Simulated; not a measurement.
# How the conductance of Co/BN/Ni changes with thickness, part 4 of 10

Aim: the conductance of Co/BN/Ni junctions as the barrier thickens. The lower electrode is Co hcp(0001), the upper one Ni fcc(111); the barrier is BN zinc blende(111) (whole bilayers). In the first transport cell, after relaxation, the nearest pair of electrode and barrier is Co–N at 1.95 Å, along the normal, at the lower face and Ni–B at 2.40 Å, at a slant, at the upper one. All share a net of side 2.528 Å, which strains the lower electrode by +1.5 %, the upper one by +1.6 % and the barrier by -1.5 %, against typed lattice constants near PBE's. The first steps treat the bulk electrodes alone.

PBE DFT, plane waves, PAW files (the session's first sound run).

So far. Step 4 (Relaxation): The largest force component on a free atom ends at 0.014 eV/Å. The work functions of the outer faces are 4.89 and 5.00 eV.

## (5) Transmission over a wide range of energy

This step: PBE DFT, plane waves, PAW files; ballistic transmission by layer matching between semi-infinite leads.

System of this step: Co/BN/Ni. The cell holds 31 atoms: 13 Co, 4 N, 4 B and 10 Ni. Cell: a = 2.528 Å, b = 2.528 Å, c = 66.789 Å, α = 90.0°, β = 90.0°, γ = 120.0°. Regions: left electrode, 13 atoms (13 Co); barrier, 8 atoms (4 N and 4 B); right electrode, 10 atoms (10 Ni). Vacuum lies along c.

The relaxed core is set between ideal electrode layers (this cell holds 8 atomic planes between the electrodes; where that differs from the relaxed slab, whole periods were copied in or cut out without a new relaxation), which the solver continues as semi-infinite leads. A wide energy window on a coarse mesh (18×18) shows where the Fermi level lies against the barrier's bands; the projected density of states shows how far the metals' states reach in.

The input, input.yaml:

```yaml
crystal:
  lattice:
    - [2.528, 0.0, 0.0]
    - [-1.264, 2.1893122208, 0.0]
    - [0.0, 0.0, 66.7893341007]
  atoms:
    - { symbol: Co, position: [0.33333333, 0.66666667, 0.1048071536], spin: 1.7 }
    - { symbol: Co, position: [0.0, 0.0, 0.1347879335], spin: 1.7 }
    - { symbol: Co, position: [0.33333333, 0.66666667, 0.1647687133], spin: 1.7 }
    - { symbol: Co, position: [0.0, 0.0, 0.1947494932], spin: 1.7 }
    - { symbol: Co, position: [0.33333333, 0.66666667, 0.224730273], spin: 1.7 }
    - { symbol: Co, position: [0.0, 0.0, 0.2547110528], spin: 1.7 }
    - { symbol: Co, position: [0.33333333, 0.66666667, 0.2846918327], spin: 1.7 }
    - { symbol: Co, position: [0.0, 0.0, 0.3146726125], spin: 1.7 }
    - { symbol: Co, position: [0.33333333, 0.66666667, 0.3446533924], spin: 1.7 }
    - { symbol: Co, position: [0.0, 0.0, 0.3746341722], spin: 1.7 }
    - { symbol: Co, position: [0.33333333, 0.66666667, 0.4046149521], spin: 1.7 }
    - { symbol: Co, position: [0.0, 0.0, 0.4345957319], spin: 1.7 }
    - { symbol: Co, position: [0.33333333, 0.66666667, 0.4636448849], spin: 1.7 }
    - { symbol: "N", position: [0.33333333, 0.66666667, 0.4928736962] }
    - { symbol: B, position: [0.66666667, 0.33333333, 0.4998145643] }
    - { symbol: "N", position: [0.66666667, 0.33333333, 0.5242249972] }
    - { symbol: B, position: [0.0, 0.0, 0.5316672414] }
    - { symbol: "N", position: [0.0, 0.0, 0.5557796105] }
    - { symbol: B, position: [0.33333333, 0.66666667, 0.5632233938] }
    - { symbol: "N", position: [0.33333333, 0.66666667, 0.5874344393] }
    - { symbol: B, position: [0.66666667, 0.33333333, 0.5951363281] }
    - { symbol: Ni, position: [0.0, 0.0, 0.623593094], spin: 0.7 }
    - { symbol: Ni, position: [0.33333333, 0.66666667, 0.653912486], spin: 0.7 }
    - { symbol: Ni, position: [0.66666667, 0.33333333, 0.6840725311], spin: 0.7 }
    - { symbol: Ni, position: [0.0, 0.0, 0.7142325761], spin: 0.7 }
    - { symbol: Ni, position: [0.33333333, 0.66666667, 0.7443926212], spin: 0.7 }
    - { symbol: Ni, position: [0.66666667, 0.33333333, 0.7745526662], spin: 0.7 }
    - { symbol: Ni, position: [0.0, 0.0, 0.8047127112], spin: 0.7 }
    - { symbol: Ni, position: [0.33333333, 0.66666667, 0.8348727563], spin: 0.7 }
    - { symbol: Ni, position: [0.66666667, 0.33333333, 0.8650328013], spin: 0.7 }
    - { symbol: Ni, position: [0.0, 0.0, 0.8951928464], spin: 0.7 }
magnetization:
  spin_polarized: true
kpoints:
  mp_grid: { grid: [12, 12, 1] }
scf:
  occupations: { method: fermi_dirac, width: 0.1 }
  max_iter: 150
hamiltonian:
  xc: pbe
output:
  transmission:
    kmesh: [18, 18]
    e_range: [-2, 3]
    de: 0.1
    leads: [[5, 7], [26, 27]]
  dos: { projected: true, e_range: [-6, 5], de: 0.05 }
  write_potential: true
  write_density: true
  volumetric_format: npy
  elf: true
```

On the command line:

```console
$ dft run input.yaml --threads 4 --pin off --max-ram 12288MiB --backend cpu --events-out ev --progress --plain --runs-dir out
```

Numbers of over 12 decimals in the logs are rounded to 6 here.

The program printed:

```text
[...]
Crystal: 31 atoms, lattice volume = 369.651 Å³
Basis set: ecut = 420 eV, 7309 PW (Γ)
Bands: 278, of which v1, the nominal top of the filled ones, is band 217 counted from 1 (216 counted from 0)
Symmetry: 6 space group operations
[...]
k-points: 19 of 144 (time reversal used)
[...]
Starting moments: Σ|m| = 29.1 μB on 23 of 31 sites
[...]
SCF iter   1: F=—  HF=-127194.913865 eV  |F-HF|=—  |Δ(HF+E_count)|=         —  Δρ=8.40e-2 (↑3.65e-2 ↓8.40e-2)  dr2=1.81e2  dr2_m=5.25e0  M=30.809 μB ∫|m|=32.173 μB  β_m=0.30  ethr=3.10e-3  ⟨swp⟩=6.3  Hψ=40047  notcnv=0  defer=680
[...]
SCF iter  34: F=-127202.966367 eV  HF=-127202.966367 eV  |F-HF|=3.99e-8  |Δ(HF+E_count)|=   5.63e-9  Δρ=8.33e-7 (↑3.50e-7 ↓8.33e-7)  dr2=3.93e-8  dr2_m=5.53e-10  M=26.999 μB ∫|m|=30.048 μB  ethr=2.31e-11  ⟨swp⟩=11.4  Hψ=51740  notcnv=0
SCF 1 converged in 34 iterations: F = -127202.966367 eV  dr2 = 3.93e-8
[...]
transmission: 467 of 4662 steps passed
transmission: 933 of 4662 steps passed
[...]
transmission: 4662 of 4662 steps passed
WARN: The output density's exchange-correlation potential varies sharply where the density is thin. Do not read a vacuum level from v_tot or v_xc, or from such a field of the output density. On a cell that repeats whose density bears no net charge and no dipole along the vacuum's axis use v_es (v_loc + v_h of the components); under efield.dipole_correction with no amplitude use v_es + v_field, which holds any externa [...]
SCF converged after 34 iterations
Magnetization: 26.9988 μB (229.9994 up, 203.0006 down)
Absolute magnetization: 30.0624 μB (∫|ρ↑−ρ↓|, with the PAW one-centre terms)
[...]
Per-site moments (μB) at R_I (Å): [(1.826788, 1.022122), (1.760990, 1.022122), (1.713170, 1.022122), (1.719879, 1.022122), (1.716157, 1.022122), (1.717024, 1.022122), (1.716716, 1.022122), (1.717189, 1.022122), (1.718426, 1.022122), (1.715098, 1.022122), (1.725035, 1.022122), (1.598762, 1.001495), (1.263160, 0.805271), (-0.010236, 0.631700), (0.00353819, 0.631700), (-0.00224605, 0.636017), (-4.523767826387768e-5, 0.6 [...]
Free energy (F): -127202.966367 eV
[...]
Internal energy: -127201.964180 eV  (E = F + TS)
E sigma→0 (E₀):  -127202.465274 eV
Entropy (-TS):   -1.002187 eV (-32.329 meV/atom)
Fermi energy:    13.104374 eV
[...]
--- Band table (eV; the first three rows and the last of 38) ---
  k-point 0 ↑: bands = [... 213 lower, 11.8977, 11.8977, 11.9590, 11.9590, 12.0057, 12.0057, 12.0821, 12.0821, ... 57 higher]
  k-point 1 ↑: bands = [... 213 lower, 11.8415, 11.8538, 11.8669, 11.9126, 11.9133, 11.9594, 11.9712, 11.9822, ... 57 higher]
  k-point 2 ↑: bands = [... 213 lower, 11.8128, 11.8147, 11.8376, 11.8537, 11.9383, 11.9512, 11.9529, 12.0359, ... 57 higher]
  k-point 18 ↓: bands = [... 213 lower, 14.1072, 14.1088, 14.1352, 14.1382, 14.1629, 14.1683, 14.1863, 14.1899, ... 57 higher]
--- Transmission ---
  basis      : 55 plane waves across, 63 finite elements along
  points     : 37, standing for a mesh of 18 x 18
  energies   : 51 from -2.000000 to 3.000000 eV about the Fermi level, 0.100000 eV apart; the leads are filled to 0.000000 eV, and channels, transmission and decay are at 0.000000 eV
  crystal 0  : Co2, at the sites [5, 7], period 4.0048 Å, over 24.03 Å; its Hamiltonian steps by up to 18.5 meV
    offset         : up to 0.0000 Å between an atom of the period and one for which it stands
    channels       : 5.956790e-1 up, 1.135802e0 down
    conductance    : none, the energies end too early or step too widely for 300 K: set another output.transmission.e_range or a lower de, or, where they end at an eighth of basis.ecutwfc, a higher one
    slowest decay  : 0.0698 /Å at (0.4444, 0.0000)
  crystal 1  : Ni1, at the sites [26, 27], period 2.0144 Å, over 18.13 Å; its Hamiltonian steps by up to 2.3 meV
[...]
channels       : 6.203704e-1 up, 1.691358e0 down
[...]
slowest decay  : 0.0568 /Å at (0.4444, 0.0556)
  junction   : crystal 0 to crystal 1, 18.71 to 50.03 Å
    transmission   : 1.454276e-2 up, 1.375541e-3 down
[...]
```

The job ended after 6.7 min (4 threads of Intel Xeon 6975P-C (Granite Rapids), shared host; peak memory 5.3 GiB; 25 min of CPU time).

In the SCF lines HF is the Harris–Foulkes energy and dr2 the Hartree energy of the density residual, in eV; the loop may stop once dr2 is under the threshold and the program's other checks hold. Hψ counts applications of the Hamiltonian.

This step gave:

```yaml
free_energy: -127202.9664 eV
fermi_energy: 13.10 eV
magnetization: 27.00 μB
absolute_magnetization: 30.06 μB
level_to_which_the_leads_are_filled: 0 eV from the Fermi level
transmission_at_the_fermi_level_spin_up: 0.01454
transmission_at_the_fermi_level_spin_down: 0.001376
potential_step_in_the_lower_lead: 18.5 meV
potential_step_in_the_upper_lead: 2.3 meV
```

Each spin. Transmission, zone mean against energy, zero at the Fermi level:

```
energy (eV)  transmission, up  transmission, down
      -2.00            0.0956               0.259
      -1.90             0.107               0.202
      -1.80            0.0999               0.150
      -1.70            0.0353              0.0499
      -1.50            0.0302              0.0296
      -1.30            0.0345              0.0154
      -1.20            0.0500              0.0405
      -1.10            0.0375              0.0507
      -1.00            0.0183              0.0413
      -0.80            0.0245              0.0607
      -0.60            0.0321              0.0389
      -0.40            0.0206             0.00370
      -0.30            0.0214             0.00427
      -0.10            0.0159             0.00292
       0.00            0.0145             0.00138
       0.10            0.0139             0.00184
       0.20            0.0145             0.00148
       0.40            0.0116             0.00182
       0.60           0.00684             0.00307
       0.80           0.00587             0.00276
       0.90           0.00543             0.00256
       1.10           0.00424             0.00335
       1.30           0.00256             0.00348
       1.40           0.00210             0.00233
       1.60           0.00169             0.00162
       1.80           0.00142             0.00133
       2.00           0.00124             0.00115
       2.10           0.00118             0.00109
       2.30           0.00133             0.00114
       2.50           0.00144             0.00127
       2.70           0.00192             0.00160
       2.80           0.00230             0.00196
       3.00           0.00357             0.00281
```

Each spin. Table of open channels, zone mean by energy, zero at the Fermi level:

```
energy (eV)  lower lead, up  upper lead, up  lower lead, down  upper lead, down
    -2.0000            1.46            1.53              1.23              1.58
    -1.8000            1.40            1.38             0.426              1.56
    -1.5000            1.34            1.72             0.605              1.49
    -1.3000            1.41            1.75             0.877              1.36
    -1.0000            1.82            1.72              1.34              1.31
    -0.8000            1.89            1.93              1.56              1.64
    -0.5000           0.540           0.744              1.37              1.54
    -0.3000           0.522           0.586              1.20              1.58
     0.0000           0.596           0.620              1.14              1.69
     0.2000           0.685           0.713              1.26              1.59
     0.5000           0.685            0.75              1.21             0.657
     0.7000           0.648           0.769              1.35             0.694
     1.0000           0.852           0.824              1.96             0.731
     1.2000           0.806           0.806              1.70             0.731
     1.5000           0.787           0.787             0.648             0.806
     1.7000           0.787           0.824             0.630             0.806
     2.0000           0.880           0.880             0.741             0.824
     2.2000           0.880           0.843             0.722             0.861
     2.5000           0.843           0.815             0.769             0.852
     2.7000           0.824           0.833             0.806             0.815
     3.0000           0.843           0.852             0.787             0.833
```

Transmission over k1 and k2. At 0.0000 eV from the Fermi level, spin up.

Values, 12 rows by 16 columns, each cell a mean:
```
0.000 0.001 0.002 0.001 0.001 0.000 0.001 0.002 0.002 0.000 0.000 0.000 0.000 0.000 0.000 0.000
0.000 0.001 0.004 0.004 0.003 0.002 0.003 0.004 0.005 0.002 0.000 0.000 0.000 0.000 0.000 0.000
0.000 0.000 0.003 0.005 0.008 0.013 0.016 0.013 0.008 0.005 0.002 0.000 0.000 0.000 0.000 0.000
0.000 0.000 0.002 0.006 0.016 0.032 0.049 0.051 0.032 0.016 0.006 0.001 0.000 0.000 0.000 0.000
0.000 0.001 0.003 0.006 0.020 0.052 0.104 0.150 0.131 0.077 0.032 0.010 0.004 0.002 0.001 0.000
0.000 0.001 0.005 0.005 0.013 0.040 0.101 0.188 0.078 0.157 0.074 0.026 0.008 0.005 0.004 0.000
0.000 0.000 0.001 0.003 0.005 0.015 0.045 0.104 0.168 0.164 0.104 0.047 0.016 0.005 0.003 0.001
0.000 0.000 0.000 0.000 0.001 0.004 0.014 0.035 0.067 0.085 0.069 0.040 0.017 0.005 0.002 0.000
0.000 0.000 0.000 0.000 0.000 0.000 0.002 0.006 0.012 0.020 0.022 0.016 0.009 0.005 0.002 0.000
0.000 0.000 0.000 0.000 0.000 0.000 0.001 0.004 0.005 0.005 0.005 0.005 0.005 0.005 0.004 0.000
0.000 0.000 0.000 0.000 0.000 0.000 0.000 0.001 0.003 0.003 0.001 0.001 0.001 0.002 0.004 0.001
0.000 0.000 0.000 0.000 0.000 0.000 0.000 0.000 0.000 0.000 0.000 0.000 0.000 0.000 0.000 0.000
```
Columns: k1 (b1) from -0.5 to 0.444; rows upwards: k2 (b2) from -0.5 to 0.444.

Open channels of the lower lead, spin up over k1 and k2. At 0.0000 eV from the Fermi level, spin up.

Values, 12 rows by 16 columns, each cell a mean:
```
0.07 0.89 1.22 0.33 0.33 0.33 0.33 1.52 0.37 0.52 0.00 0.00 0.00 0.00 0.00 0.00
0.07 0.74 1.00 1.00 1.00 1.00 1.00 1.00 1.04 1.04 0.00 0.00 0.00 0.00 0.00 0.00
0.00 0.22 1.00 1.00 1.00 1.00 1.00 1.00 1.00 1.00 0.78 0.19 0.00 0.00 0.00 0.00
0.00 0.22 1.00 1.00 1.00 1.00 1.00 1.00 1.00 1.00 1.00 0.85 0.30 0.00 0.00 0.00
0.07 0.74 1.00 1.00 1.00 1.00 1.00 1.00 1.00 1.00 1.00 1.00 1.00 0.56 0.59 0.07
0.07 0.74 1.00 1.00 1.00 1.00 1.00 1.00 1.00 1.00 1.00 1.00 1.00 1.00 1.26 0.15
0.00 0.30 1.11 0.81 1.00 1.00 1.00 1.00 1.00 1.00 1.00 1.00 1.00 1.00 1.00 1.30
0.00 0.00 0.00 0.15 0.70 1.00 1.00 1.00 1.00 1.00 1.00 1.00 1.00 1.00 1.00 0.11
0.00 0.00 0.00 0.00 0.00 0.44 0.93 1.00 1.00 1.00 1.00 1.00 1.00 1.00 1.00 0.11
0.00 0.00 0.00 0.00 0.00 0.00 0.26 0.93 1.00 1.00 1.00 1.00 1.00 1.00 1.00 0.11
0.00 0.00 0.00 0.00 0.00 0.00 0.00 1.19 0.74 1.19 0.67 0.67 0.67 0.67 1.19 1.33
0.00 0.00 0.00 0.00 0.00 0.00 0.00 0.00 0.07 0.52 0.00 0.00 0.00 0.00 0.52 0.07
```
Columns: k1 (b1) from -0.5 to 0.444; rows upwards: k2 (b2) from -0.5 to 0.444.

Open channels of the upper lead, spin up over k1 and k2. At 0.0000 eV from the Fermi level, spin up.

Values, 12 rows by 16 columns, each cell a mean:
```
0.11 1.00 1.00 0.70 0.33 0.33 0.85 1.00 0.93 0.26 0.00 0.00 0.00 0.00 0.00 0.00
0.11 1.00 1.00 1.00 1.00 1.00 1.00 1.00 1.00 0.93 0.44 0.00 0.00 0.00 0.00 0.00
0.00 0.22 1.00 1.00 1.00 1.00 1.00 1.00 1.00 1.00 0.78 0.19 0.00 0.00 0.00 0.00
0.00 0.22 1.00 1.00 1.00 1.00 1.00 1.00 1.00 1.00 1.00 0.85 0.30 0.00 0.00 0.00
0.11 1.00 1.00 1.00 1.00 1.00 1.00 1.00 1.00 1.00 1.00 1.00 1.00 1.00 0.48 0.04
0.70 1.00 1.00 1.00 1.00 1.00 1.00 1.00 0.41 1.00 1.00 1.00 1.00 1.00 1.00 0.70
0.00 0.15 0.78 1.00 1.00 1.00 1.00 1.00 1.00 1.00 1.00 1.00 1.00 1.00 1.00 1.00
0.00 0.00 0.11 0.33 0.70 1.00 1.00 1.00 1.00 1.00 1.00 1.00 1.00 1.00 1.00 0.41
0.00 0.00 0.00 0.00 0.00 0.44 0.93 1.00 1.00 1.00 1.00 1.00 1.00 1.00 1.00 0.11
0.00 0.00 0.00 0.00 0.00 0.00 0.78 1.00 1.00 1.00 1.00 1.00 1.00 1.00 1.00 0.70
0.00 0.00 0.00 0.00 0.00 0.00 0.00 0.59 1.00 1.00 0.89 0.67 0.67 0.89 1.00 1.00
0.59 0.00 0.00 0.00 0.00 0.00 0.00 0.00 0.93 0.33 0.22 0.00 0.00 0.22 0.33 0.33
```
Columns: k1 (b1) from -0.5 to 0.444; rows upwards: k2 (b2) from -0.5 to 0.444.

Transmission over k1 and k2. At 0.0000 eV from the Fermi level, spin dn.

Ten even steps from '0' (0.00 × 1e-3) to '9' (6.43 × 1e-3):
```
634000004360000000
040001100040000000
000003630000000000
000004004000000000
001343101343100000
001601999910610000
000300933390030000
640041939939140046
930003939093930003
664004193993914004
000003009333900300
000001601999910610
000000134310134310
000000000040040000
000000000003630000
000000004000110004
600000006340000043
960000006960000006
```
Columns: k1 (b1) from -0.5 to 0.444; rows upwards: k2 (b2) from -0.5 to 0.444.

Open channels of the lower lead, spin down over k1 and k2. At 0.0000 eV from the Fermi level, spin dn.

Values, 12 rows by 16 columns, each cell a mean:
```
1.15 2.04 1.00 1.00 1.00 1.00 1.00 1.00 2.19 1.00 1.00 1.00 1.00 1.00 1.00 1.00
1.00 1.00 1.00 1.00 1.00 1.00 1.00 1.00 1.00 1.00 1.00 1.00 1.00 1.00 1.00 1.00
1.00 1.00 1.00 1.00 1.00 0.56 0.33 0.93 1.00 1.00 1.00 1.00 1.00 1.00 1.00 1.00
1.00 1.00 1.00 0.70 0.70 1.44 1.67 1.67 1.59 0.85 0.56 1.00 1.00 1.00 1.00 1.00
1.00 1.00 1.00 0.70 0.70 1.67 2.00 2.00 2.00 1.85 1.00 0.63 1.00 1.00 1.00 1.00
2.33 2.04 1.00 1.00 1.00 1.67 2.00 2.00 2.59 2.00 1.89 1.37 1.00 1.00 1.00 2.19
1.00 1.00 1.00 1.00 1.00 0.78 1.44 1.96 2.00 2.00 2.00 1.56 0.81 0.89 1.00 1.00
1.00 1.00 1.00 1.00 1.00 0.78 0.41 1.22 2.00 2.00 2.00 1.56 0.44 0.67 1.00 1.00
1.00 1.00 1.00 1.00 1.00 1.00 1.00 1.00 1.00 0.93 0.67 0.81 1.00 1.00 1.00 1.00
1.00 1.00 1.00 1.00 1.00 1.00 1.00 1.00 1.00 0.93 0.67 0.81 1.00 1.00 1.00 1.00
1.00 1.00 1.00 1.00 1.00 1.00 1.00 1.00 1.59 1.00 1.00 1.00 1.00 1.00 1.00 1.59
2.19 1.00 1.00 1.00 1.00 1.00 1.00 1.00 2.78 1.00 1.00 1.00 1.00 1.00 1.00 1.59
```
Columns: k1 (b1) from -0.5 to 0.444; rows upwards: k2 (b2) from -0.5 to 0.444.

Spin density in the ca plane at fractional y = 0.667, with atoms of Co and N and B and Ni within 0.2 Å of it.

Ten even steps from '0' (0.0 e/Å³) to '9' (4.1 e/Å³), each cell a mean:
```
00000000000000000000000000000000000000000000
00000000000000000000000000000000000000000000
00000000000000000000000000000000000000000000
00000210000000002100000000000000000000000000
00001961000000017300000000000000000000000000
00001971000000018400000000000000000000000000
00000220000000002100000000000000000000000000
00000000000000000000000000000000000000000000
```
Columns run along c (16.0 Å, from fractional 0.38 to 0.62 of the cell), rows up along a (2.5 Å). Atoms in or near the plane, at fractional coordinates: Co at (0.40, 0.33), Co at (0.46, 0.33), N at (0.49, 0.33), B at (0.56, 0.33), N at (0.59, 0.33).

ELF in the ca plane at fractional y = 0.667, with atoms of Co and N and B and Ni within 0.2 Å of it. It is the smooth field of the valence electrons, not physical close to the nuclei.

Values, 5 rows by 16 columns, each cell a mean:
```
0.20 0.26 0.25 0.20 0.20 0.26 0.20 0.19 0.36 0.52 0.80 0.40 0.65 0.13 0.37 0.34
0.19 0.22 0.22 0.21 0.20 0.23 0.19 0.43 0.59 0.35 0.62 0.31 0.67 0.32 0.66 0.31
0.29 0.38 0.53 0.27 0.30 0.40 0.49 0.61 0.60 0.10 0.16 0.13 0.29 0.66 0.60 0.25
0.31 0.43 0.62 0.29 0.32 0.45 0.56 0.59 0.53 0.07 0.09 0.11 0.19 0.70 0.48 0.24
0.21 0.24 0.26 0.22 0.22 0.25 0.24 0.55 0.67 0.25 0.48 0.26 0.63 0.44 0.75 0.29
```
Columns run along c (16.0 Å, from fractional 0.38 to 0.62 of the cell), rows up along a (2.5 Å). Atoms in or near the plane, at fractional coordinates: Co at (0.40, 0.33), Co at (0.46, 0.33), N at (0.49, 0.33), B at (0.56, 0.33), N at (0.59, 0.33).

Valence density in the ca plane at fractional y = 0.667, with atoms of Co and N and B and Ni within 0.2 Å of it. It is the smooth field of the valence electrons, not physical close to the nuclei.

Ten steps, logarithmic in the rise over the least value, from '0' (0 e/Å³) to '9' (35 e/Å³), each cell a mean:
```
32100110012321011100011111123211122100011101
32100110012321011100011111133211122100011101
21111221011211123210122210122100122111122100
11114763101111257631244310001000122212343200
00126995100001279842345310000000011123454200
00126995100001379842355310000000011123454200
11114763111111257631244310001000122212343200
21112331111211123210122210112100122111222100
```
Columns run along c (16.0 Å, from fractional 0.38 to 0.62 of the cell), rows up along a (2.5 Å). Atoms in or near the plane, at fractional coordinates: Co at (0.40, 0.33), Co at (0.46, 0.33), N at (0.49, 0.33), B at (0.56, 0.33), N at (0.59, 0.33).

At the Fermi level the transmission is 0.015 (up) and 0.0014 (down), as a zone mean for one spin on this coarse mesh. At the Fermi level the layers of this cell's barrier hold from 0.0060 to 0.15 states an eV and atom. In the worse lead the potential repeats within 18 meV, which the program lets pass.

[end of part 4 of 10]

[Logs are printed without paths, hosts, clocks, repeated set-up lines and the standing remarks that a program may print on its own settings, such as how far it seeks lower states.]

[Hosts, paths, dates, database ids (printed as entryN), source tags and the programs' standing remarks are cut or masked in the printed files.]
